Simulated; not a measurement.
Method: DFT PBE, scalar-relativistic, plane waves, PAW, and for the lanthanide a 4f-in-core norm-conserving potential. Settings: cutoffs of 660 to 690 eV as the potentials ask, Γ-centred meshes spaced at most about 0.3 Å⁻¹, and about 0.25 Å⁻¹ or finer for metals (2π included), Gaussian smearing. No spin polarisation in the final relaxations.

The zero of energy is the elements' standard structures at the same level; no fitted shifts are applied.

A relaxed structure of HoAs has 22.02 Å³/atom, −0.31 eV/atom against the elements, no gap on its mesh:

```xyz
4
Lattice="0.0000 3.5313 3.5313 3.5313 0.0000 3.5313 3.5313 3.5313 0.0000" Properties=species:S:1:pos:R:3 pbc="T T T"
Ho    0.0000    0.0000    0.0000
Ho    1.7657    1.7657    1.7657
As    3.5313    3.5313    3.5313
As    5.2970    5.2970    5.2970
```

Question: Nd takes the place of Ho on the same sites, and the cell is relaxed. What changes?

Answer: NdAs has a = 7.262 Å: 23.94 Å³/atom, −0.39 eV/atom against the elements, no gap on its mesh. The volume per atom changes by +8.7 % and the formation energy by -0.07 eV/atom (from unrounded values). Covalent radii: Ho 1.92 Å, Nd 2.01 Å; electronegativities 1.23 and 1.14. The cell follows the size of the atom. Nd has 4 As at 3.14 Å, 4 Nd at 3.14 Å and 6 As at 3.63 Å; As is surrounded by 4 As at 3.14 Å, 4 Nd at 3.14 Å and 6 Nd at 3.63 Å.

```
Nd As
1.0
     0.00000    3.63107    3.63107
     3.63107    0.00000    3.63107
     3.63107    3.63107    0.00000
Nd As
2 2
Direct
  0.25000 0.25000 0.25000
  0.00000 0.00000 0.00000
  0.75000 0.75000 0.75000
  0.50000 0.50000 0.50000
```

The two cells were relaxed from separate starts that ended on the same group and sites; neither need be the stable form of its compound. The reference form of As is held partly by dispersion forces, which this level lacks. Cells relaxed within their symmetry can be saddle points. Some structure types and database cells were kept out of the candidates from the start, so a known form may be missing.

The lanthanide is trivalent by construction, without f bands, f moments or other valences. The reference runs of the other elements, and any phases without the lanthanide, used 420 eV, which shifts energies against them by under 10 meV/atom. The lanthanide's reference is the lowest of its hcp, dhcp and fcc cells.

Cost: of two of the runs behind this (PBE cell relaxation; inputs of 4 atoms), the shorter took 1.7 min of wall time and the longer 1.9 min, on one thread of Arm Neoverse V1. Launch command: `dft run input.yaml --threads 1 --pin off --max-ram 2560MiB --backend cpu --events-out ev --progress --plain --runs-dir out`. The hosts were shared, and the program was a development build.
